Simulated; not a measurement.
A generator proposed this cell of Al₃BSb₄.

```cif
data_structure
_symmetry_space_group_name_H-M 'P-43m'
_symmetry_Int_Tables_number 215
_cell_length_a 5.5930
_cell_length_b 5.5930
_cell_length_c 5.5930
_cell_angle_alpha 90.000
_cell_angle_beta 90.000
_cell_angle_gamma 90.000
_cell_volume 174.96
loop_
_atom_site_label
_atom_site_type_symbol
_atom_site_symmetry_multiplicity
_atom_site_Wyckoff_symbol
_atom_site_fract_x
_atom_site_fract_y
_atom_site_fract_z
_atom_site_occupancy
Al1 Al 3 c 0.50000 0.00000 0.50000 1
B1 B 1 a 0.00000 0.00000 0.00000 1
Sb1 Sb 4 e 0.75000 0.25000 0.25000 1
```

Level of theory: DFT PBE, scalar-relativistic, plane waves, PAW. Cutoff 420 eV; k points 4×4×4 on the computed 8-atom cell (Γ-centred); Gaussian smearing, width 0.10 eV; no spin polarisation.

Energies over the elements count from the elements' standard structures at the same level, with no fitted energy shifts.

Task: How far from equilibrium is it?

Result: The pressure is 21.3 GPa (it wants to expand), the largest force is 3.02 eV/Å, and the energy is +0.50 eV/atom against the elements. The shortest distance is 2.42 Å.

Task: Is it a good guess?

Result: A rough one: relaxing gains about 0.42 eV/atom (the start's value is from the coarse mesh, so the gain is rough) in 10 ionic steps and ends at +0.07 eV/atom on the finer mesh. The symmetry stays P-43m (No. 215). The volume per atom grows by 23.3 %, from 21.9 to 27.0 Å³. The shortest distance goes from 2.42 Å (Al–Sb and B–Sb) to 2.38 Å (B–Sb). Conventional cell: a = 5.997 Å. Al is surrounded by 4 Sb at 2.68 Å; B is surrounded by 4 Sb at 2.38 Å; around Sb lie 1 B at 2.38 Å and 3 Al at 2.68 Å.

The last run used a 6×6×6 mesh for its 8-atom cell and Gaussian smearing of 0.10 eV. Spin–orbit coupling, which can matter for Sb, is left out. The relaxation can't lower the symmetry of the start, and the grade says only how near the guess is to its own end. A structure relaxed within its symmetry needn't be a true minimum.

Wall time of the runs with 8 atoms in the input, where recorded: PBE single point, 7 s; PBE cell relaxation (2 runs), 51 to 91 s each. They ran on one thread of Arm Neoverse V1. Launch command: `dft run input.yaml --threads 1 --pin off --max-ram 2560MiB --backend cpu --events-out ev --progress --plain --runs-dir out`. This isn't a like-for-like benchmark. The hosts were shared, and the program was a development build.
